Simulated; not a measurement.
**BeSe: a listed cell, distorted in several ways**

How do energy, forces, pressure and gap of BeSe change under further strains and shifts, swapped elements, distortions that keep the symmetry? Each case is one self-consistent run.

Computed with an electronic-structure code (DFT PBEsol, scalar-relativistic, plane waves, PAW, unless a step's input says otherwise).

1 further run of the same task is left out (set aside as unsound or not needed).

## (1) The structure to begin with

Symmetry: F-43m, No. 216, cubic system. Conventional cell: a = 5.070 Å, b = 5.070 Å, c = 5.070 Å, α = 90.00°, β = 90.00°, γ = 90.00°. Be (site symmetry -43m) has 4 Se at 2.20 Å as nearest neighbours. Se (site symmetry -43m) has 4 Be at 2.20 Å as nearest neighbours.

Structure file:

```cif
data_structure
_symmetry_space_group_name_H-M 'F-43m'
_symmetry_Int_Tables_number 216
_cell_length_a 5.0700
_cell_length_b 5.0700
_cell_length_c 5.0700
_cell_angle_alpha 90.000
_cell_angle_beta 90.000
_cell_angle_gamma 90.000
_cell_volume 130.32
loop_
_atom_site_label
_atom_site_type_symbol
_atom_site_symmetry_multiplicity
_atom_site_Wyckoff_symbol
_atom_site_fract_x
_atom_site_fract_y
_atom_site_fract_z
_atom_site_occupancy
Be1 Be 4 a 0.00000 0.00000 0.00000 1
Se1 Se 4 c 0.25000 0.25000 0.25000 1
```

The structure comes from the Crystallography Open Database.

## (2) A change within a subgroup

Against the listed cell: strain xx, yy, zz, yz, xz, xy = +6.0, +0.2, +6.4, +0.6, +0.0, +0.0 %; atoms moved by 0.10 Å root mean square, at most 0.10 Å.

input.yaml

```yaml
crystal:
  lattice:
    - [0.0, 2.55368295, 2.71044735]
    - [2.6870493, 0.01406925, 2.6963781]
    - [2.6870493, 2.5396137, 0.01406925]
  atoms:
    - { symbol: Be, position: [0.0197238659, -0.0197238659, -0.0197238659] }
    - { symbol: Se, position: [0.7302761341, 0.7697238659, 0.7697238659] }
basis:
  ecutwfc: 420
kpoints:
  mp_grid: { grid: [10, 10, 10] }
hamiltonian:
  xc: pbesol
scf:
  occupations: { method: gaussian, width: 0.02 }
output:
  forces: true
  stress: true
  eigenvalues: true
```

Launch:

```bash
$ dft run input.yaml --threads 1 --pin off --max-ram 1331MiB --backend cpu --events-out ev --progress --plain --runs-dir out
```

## (3) A distortion that keeps the symmetry

input.yaml

```yaml
crystal:
  lattice:
    - [0.0, 2.4657438, 2.4657438]
    - [2.4657438, 0.0, 2.4657438]
    - [2.4657438, 2.4657438, 0.0]
  atoms:
    - { symbol: Be, position: [0.0, 0.0, 0.0] }
    - { symbol: Se, position: [0.75, 0.75, 0.75] }
basis:
  ecutwfc: 420
kpoints:
  mp_grid: { grid: [10, 10, 10] }
hamiltonian:
  xc: pbesol
scf:
  occupations: { method: gaussian, width: 0.02 }
output:
  forces: true
  stress: true
  eigenvalues: true
```

## (4) One element swapped, cell strained: Se → Te, first probe

input.yaml

```yaml
crystal:
  lattice:
    - [0.0, 2.602818855, 2.602818855]
    - [2.602818855, 0.0, 2.602818855]
    - [2.602818855, 2.602818855, 0.0]
  atoms:
    - { symbol: Be, position: [0.0, 0.0, 0.0] }
    - { symbol: Te, position: [0.75, 0.75, 0.75] }
basis:
  ecutwfc: 420
kpoints:
  mp_grid: { grid: [6, 6, 6] }
hamiltonian:
  xc: pbesol
scf:
  occupations: { method: gaussian, width: 0.1 }
output:
  forces: true
  stress: true
  eigenvalues: true
```

## (5) One element swapped, cell strained: Se → Te

Edit input.yaml of step 4 so:

```diff
@@ -11,3 +11,3 @@
 kpoints:
-  mp_grid: { grid: [6, 6, 6] }
+  mp_grid: { grid: [10, 10, 10] }
 hamiltonian:
@@ -15,3 +15,3 @@
 scf:
-  occupations: { method: gaussian, width: 0.1 }
+  occupations: { method: gaussian, width: 0.02 }
 output:
```

Q: Predict the outcome of this session. Wanted: for each run, case; energy; pressure; largest force.

As calculated:

```
step                                         case  energy (meV/atom)  pressure (GPa)  largest force (eV/Å)  gap on the mesh (eV)
   2                   a change within a subgroup               +0.0            -4.7                  1.17                  1.78
   3         a distortion that keeps the symmetry              -39.1            11.8                  0.00                  2.18
   5  one element swapped, cell strained: Se → Te                n/a            20.7                  0.00                  1.20
```

Energies are counted from step 2, with the smearing taken to zero. Other atoms or functionals have another zero of energy (n/a). 

What this shows: Among the distorted cells of the listed formula and level the largest force, 1.17 eV/Å, comes in step 2, shared by 2 atoms. Among the distorted cells of the listed formula and level the gap runs from 1.78 eV to 2.18 eV. Spin-orbit coupling is left out, which matters for the bands of Te.

These are semilocal Kohn-Sham gaps, which aren't the measured quantity. Such gaps usually fall short of the measured ones; spin-orbit coupling, left out here, narrows gaps with Te, so the two errors partly cancel.

Run times: 4 timed runs behind this (PBEsol single point; inputs of 2 atoms) took 1.1 to 12 s of wall time each, on one thread (processor not recorded). The program was a development build.
